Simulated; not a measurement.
A run on CaMgF4 on the sites of the fluorite structure (relaxed group P4/mmm) left the output below. The cell was relaxed beforehand with PBEsol.

Structure:
```
CELL_PARAMETERS angstrom
3.65460 0.00000 0.00000
0.00000 3.65460 0.00000
0.00000 0.00000 5.24117
ATOMIC_POSITIONS crystal
Mg 0.00000 0.00000 0.00000
F 0.00000 0.50000 0.76640
F 0.00000 0.50000 0.23360
Ca 0.50000 0.50000 0.50000
F 0.50000 0.00000 0.23360
F 0.50000 0.00000 0.76640
```

What the program printed (shortened):
```
Crystal: 6 atoms, lattice volume = 70.002 Å³
Basis set: ecut = 420 eV, 1377 PW (Γ)
Bands: 30, of which v1, the nominal top of the filled ones, is band 24 counted from 1 (23 counted from 0)
Symmetry: 16 space group operations
k-points: 76 of 144 (irreducible under 1 space group operation, time reversal used)
preconditioner: auto → Resta (q_TF=auto, 2.562 Å⁻¹)  ε∞=3.4  [insulator: Δε(μ)=6.069 eV  ℏωp=27.4 eV]
SCF 1 converged in 8 iterations: F = -6918.186941 eV  dr2 = 9.42e-11
SCF converged after 8 iterations
Free energy (F): -6918.186941 eV
Fermi energy:    3.752487 eV
--- Per-component energies (eV) ---
  E_band       = -565.110756
  E_kinetic    = 1185.589132
  E_local      = -4282.318778
  E_nonlocal   = 455.308750
  E_hartree    = 1525.535199
  E_xc         = -482.361504
  E_vxc        = -617.656925
  E_paw        = -1894.022875
  E_vpaw       = -357.111471
  E_ewald      = -3426.272445
  E_core_change = 0.347427
--- Phonons (Γ-DFPT): 7 representative perturbations + reference ---
  Γ frequencies (cm⁻¹): 0.00 0.00 0.00 56.70 95.38 95.38 157.37 157.37 236.21 236.21 246.03 355.49 355.49 359.68 367.82 382.14 382.14 431.25
  ε∞ (high-frequency dielectric tensor):
        2.267654     0.000000     0.000000
        0.000000     2.267654     0.000000
        0.000000     0.000000     2.291930
  ε⁰ (static dielectric tensor: ions relaxed, cell fixed):
       13.058944     0.000000     0.000000
        0.000000    13.058944     0.000000
        0.000000     0.000000     9.503778
  ε⁰ − ε∞ (ionic part):
       10.791290     0.000000     0.000000
        0.000000    10.791290     0.000000
        0.000000     0.000000     7.211848
  Born effective charges Z* (e; rows j = field, columns β = displacement):
    site 0:
         2.17118    0.00000    0.00000
         0.00000    2.17118    0.00000
         0.00000    0.00000    2.23937
    site 1:
        -1.17551    0.00000    0.00000
         0.00000   -1.07432    0.00000
         0.00000    0.00000   -1.14825
    site 2:
        -1.17551    0.00000    0.00000
         0.00000   -1.07432    0.00000
         0.00000    0.00000   -1.14825
    site 3:
         2.32848    0.00000    0.00000
         0.00000    2.32848    0.00000
         0.00000    0.00000    2.35363
    site 4:
        -1.07432    0.00000    0.00000
         0.00000   -1.17551    0.00000
         0.00000    0.00000   -1.14825
    site 5:
        -1.07432    0.00000    0.00000
         0.00000   -1.17551    0.00000
         0.00000    0.00000   -1.14825
  optical modes at Γ without the LO–TO term, one row a degenerate level:
      ω (cm⁻¹)  modes    IR ((D/Å)²/amu)
         56.70      1             0.0000
         95.38      2             0.0000
        157.37      2            11.3870
        236.21      2            12.4754
        246.03      1            14.3071
        355.49      2             0.0000
        359.68      1             0.0000
        367.82      1             0.0463
        382.14      2             3.6474
        431.25      1             0.0000
  optical modes at Γ + LO–TO along q̂ = [1.0000, 0.0000, 0.0000]:
      ω (cm⁻¹)  modes    IR ((D/Å)²/amu)
         56.70      1             0.0000
         95.38      2             0.0000
        157.37      1             5.6935
        194.37      1             0.1045
        236.21      1             6.2377
        246.03      1            14.3071
        349.96      1             1.0482
        355.49      2             0.0000
        359.68      1             0.0000
        367.82      1             0.0463
        382.14      1             1.8237
        431.25      1             0.0000
        501.15      1            12.6021
  optical modes at Γ + LO–TO along q̂ = [0.0000, 1.0000, 0.0000]: as above
  optical modes at Γ + LO–TO along q̂ = [0.0000, 0.0000, 1.0000]:
      ω (cm⁻¹)  modes    IR ((D/Å)²/amu)
         56.70      1             0.0000
         95.38      2             0.0000
        157.37      2            11.3870
        236.21      2            12.4754
        355.49      2             0.0000
        359.68      1             0.0000
        367.28      1             0.0189
        382.14      2             3.6474
        431.25      1             0.0000
        501.73      1            14.3344
```

Q: Write the input file that gave this output.

A:
```yaml
crystal:
  # lattice and atoms as above
kpoints:
  mp_grid: { grid: [6, 6, 4] }
hamiltonian:
  xc: pbesol
scf:
  occupations: { method: fixed }
phonons:
  method: dfpt
  dielectric: true
  qpoints: [[0, 0, 0]]
  rigid_motions: translations
```
There is no exchange loop, so no exact exchange. Frequencies at Γ with ε∞ and Born charges come from phonons by dfpt with dielectric on. Close relatives of this functional can't be ruled out from these lines alone. Keys that aren't typed take their defaults; thresholds and the kind of smearing can't be read off these lines.

It took 22 s on 1 × NVIDIA H100 80GB HBM3 with 2 threads of AMD EPYC 7R13 Processor (Zen 3), on a shared host, load about 9.8 per core; peak host memory 1.8 GiB.

The structure was generated, not taken from experiment, and needn't be the ground state; spin polarisation is off.

For a response run the program warns that the ground state's bands aren't all converged, so ε∞ carries an extra error.
